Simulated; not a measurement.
A 12-atom cell of SiGeO₄ built on monoclinic HfO2 (relaxed group Pnc2) at its r2SCAN geometry, run at 2 levels of theory. Note: simulated data, non-magnetic, for a generated structure that need not be the stable one.

The PBE+SOC input:
```yaml
crystal:
  lattice:
    - [4.6164293526, 0.0, 0.3710459179]
    - [0.0, 4.1930140387, 0.0]
    - [-0.414706715, 0.0, 5.1596435228]
  atoms:
    - { symbol: Si, position: [0.2499999611, 0.249999943, 0.6535112873] }
    - { symbol: Ge, position: [0.7500000638, 0.7500000334, 0.8411859288] }
    - { symbol: Ge, position: [0.7500000638, 0.2499999666, 0.3411859288] }
    - { symbol: Si, position: [0.2499999611, 0.750000057, 0.1535112873] }
    - { symbol: O, position: [0.4094275089, 0.5111479717, 0.8851862522] }
    - { symbol: O, position: [0.5682059379, 1.0279392206, 0.617464985] }
    - { symbol: O, position: [0.5682059379, -0.0279392206, 0.117464985] }
    - { symbol: O, position: [0.4094275089, 0.4888520283, 0.3851862522] }
    - { symbol: O, position: [0.0905724725, 0.0111481851, 0.3851864467] }
    - { symbol: O, position: [0.9317940558, 0.5279391967, 0.1174651] }
    - { symbol: O, position: [0.9317940558, 0.4720608033, 0.6174651] }
    - { symbol: O, position: [0.0905724725, 0.9888518149, 0.8851864467] }
kpoints:
  mp_grid: { grid: [6, 6, 6] }
  band_path:
    path:
      - [0.0, 0.0, 0.0]
      - [0.5, 0.0, 9.7e-09]
      - [0.5, 0.5, 9.7e-09]
      - [0.0, 0.5, 0.0]
      - [0.0, 0.0, 0.5]
      - [0.5, 0.0, 0.5000000097]
      - [0.5, 0.5, 0.5000000097]
      - [0.0, 0.5, 0.5]
    npoints: 1
hamiltonian:
  xc: pbe
scf:
  occupations: { method: fixed }
  n_extra_bands: 14
magnetization:
  noncollinear: true
  spin_orbit: true
output:
  forces: true
  stress: true
  eigenvalues: true
```

Main results, then, where recorded, the levels near the gap in eV from the Fermi energy (columns number the bands from 0), one row a point of the path (Γ, X, S, Y, Z, U, R, T):
```
Crystal: 12 atoms, lattice volume = 100.519 Å³
Symmetry: 4 space group operations + 4 with time reversal
Magnetic group: BNS 30.112 (UNI 210)
```
```
Basis set: ecut = 420 eV, 1957 PW (Γ)
k-points: 64 of 216 (time reversal used)
SCF 1 converged in 9 iterations: F = -14405.615830 eV  dr2 = 7.94e-8
Free energy (F): -14405.615830 eV
Fermi energy:    10.419149 eV
--- Forces (eV/Å), atoms counted from 1 ---
  atom   1  Si      0.00056      0.00000    -0.00691
  atom   2  Ge      0.00612      0.00000    -0.07618
  atom   3  Ge      0.00612      0.00000    -0.07618
  atom   4  Si      0.00056      0.00000    -0.00691
  atom   5  O     -0.11572    -0.13992      0.08020
  atom   6  O     -0.12466    -0.03659    -0.05773
  atom   7  O     -0.12466      0.03659    -0.05773
  atom   8  O     -0.11572      0.13992      0.08020
  atom   9  O       0.10142    -0.13992      0.09766
  atom  10  O       0.13228    -0.03659    -0.03708
  atom  11  O       0.13228      0.03659    -0.03708
  atom  12  O       0.10142      0.13992      0.09766
--- Stress (GPa, compression-positive) ---
       11.179892       0.000000       0.071829
        0.000000      10.117456       0.000000
        0.071829       0.000000      10.291996
  P = ⅓ Tr σ = 10.5298 GPa (105.298 kbar)
```
```tsv
band_78	band_79	band_80	band_81	band_82	band_83	band_84	band_85	band_86	band_87	band_88	band_89
-0.417	-0.417	-0.167	-0.167	0.000	0.000	3.516	3.516	6.730	6.730	7.204	7.204
-0.555	-0.555	-0.467	-0.467	-0.190	-0.190	5.618	5.618	5.897	5.897	7.640	7.640
-0.798	-0.798	-0.446	-0.446	-0.442	-0.442	5.287	5.287	5.290	5.290	7.417	7.417
-0.502	-0.502	-0.230	-0.230	-0.228	-0.228	5.550	5.550	5.558	5.558	7.706	7.706
-1.435	-1.435	-0.172	-0.172	-0.172	-0.172	5.547	5.547	5.547	5.547	8.908	8.908
-0.763	-0.763	-0.480	-0.480	-0.480	-0.480	6.054	6.054	6.054	6.054	8.989	8.989
-0.934	-0.934	-0.668	-0.668	-0.664	-0.664	5.705	5.705	5.713	5.713	8.144	8.144
-0.986	-0.986	-0.389	-0.389	-0.387	-0.387	5.989	5.989	5.990	5.990	8.669	8.669
```

PBE+SOC gives a direct gap of 3.52 eV at Γ.

Task: In the first input these blocks are replaced (the band path and keys that only write files left aside):
```yaml
kpoints:
  mp_grid: { grid: [4, 4, 4] }
hamiltonian:
  xc: pbe0
scf:
  occupations: { method: fixed }
  n_extra_bands: 7
```
(magnetization left out)
What comes out?

Result:
```
Basis set: ecut = 420 eV, 1957 PW (Γ)
k-points: 27 of 64 (time reversal used)
SCF 1 stopped early in 2 iterations: F = -14405.424883 eV  dr2 = 4.07e-4
Exchange kernel: α = 0.2500, full range, Wigner–Seitz truncation, v(0) = 11811.9587 eV·Å³, q-mesh 4×4×4
SCF 2 stopped early in 6 iterations: F = -14408.656734 eV  dr2 = 5.89e-6
hybrid outer 1: dexx = +4.659e-2 eV, tail = 1.53e-4 eV
SCF 3 converged in 6 iterations: F = -14408.656997 eV  dr2 = 1.40e-9
hybrid outer 2: dexx = +1.857e-6 eV, tail = 5.61e-8 eV, Δε = 2.42e-3 eV, ΔF = 1.25e-2 eV/Å
SCF 4 converged in 2 iterations: F = -14408.656998 eV  dr2 = 2.95e-10
hybrid outer 3: dexx = +1.004e-9 eV, tail = 7.34e-10 eV, Δε = 5.09e-5 eV, ΔF = 5.87e-5 eV/Å
Free energy (F): -14408.656998 eV
Fermi energy:    8.686368 eV
--- Forces (eV/Å), atoms counted from 1 ---
  atom   1  Si      0.00248      0.00000    -0.03090
  atom   2  Ge    -0.00210      0.00000      0.02610
  atom   3  Ge    -0.00210      0.00000      0.02610
  atom   4  Si      0.00248      0.00000    -0.03090
  atom   5  O       0.02242      0.06495      0.00103
  atom   6  O       0.00562      0.05396      0.00363
  atom   7  O       0.00562    -0.05396      0.00363
  atom   8  O       0.02242    -0.06495      0.00103
  atom   9  O     -0.02229      0.06495    -0.00256
  atom  10  O     -0.00613      0.05396      0.00268
  atom  11  O     -0.00613    -0.05396      0.00268
  atom  12  O     -0.02229    -0.06495    -0.00256
--- Stress (GPa, compression-positive) ---
       -2.025395       0.000000      -0.023126
        0.000000      -1.538885       0.000000
       -0.023126       0.000000      -1.739528
  P = ⅓ Tr σ = -1.7679 GPa (-17.679 kbar)
```
```tsv
band_39	band_40	band_41	band_42	band_43	band_44
-0.474	-0.222	0.000	6.217	9.695	10.033
-0.541	-0.534	-0.238	8.493	8.761	10.579
-0.916	-0.548	-0.548	8.116	8.116	10.260
-0.584	-0.306	-0.306	8.404	8.404	10.596
-1.477	-0.211	-0.211	8.395	8.395	11.837
-0.859	-0.564	-0.564	8.982	8.982	12.035
-1.070	-0.794	-0.794	8.586	8.586	11.071
-1.029	-0.504	-0.504	8.909	8.909	11.666
```
PBE0 gives a direct gap of 6.22 eV at Γ. With the atoms held, the mean pressure is -1.8 GPa (compression positive). (The program warns that its thresholds are loose for a hybrid's stress.)

The hybrids run on coarser meshes, which limits their stresses and small splittings of levels.

Totals of different functionals, or with and without spin-orbit coupling, can't be compared.

Only the levels marked +SOC include spin-orbit coupling.

Timing: 5 timed runs behind this (inputs of 12 atoms) took 2.6 to 52 s of wall time each (median 7.8 s), on one NVIDIA H100 GPU, with 2 threads of AMD EPYC 7R13 (Zen 3). Of these: PBE band structure, 2.6 s; r2SCAN relaxation, 6.4 s; PBE relaxation, 29 s; PBE0 single point, 52 s. Each time covers all that its run computed. The hosts were shared with other jobs. The program was a development build.
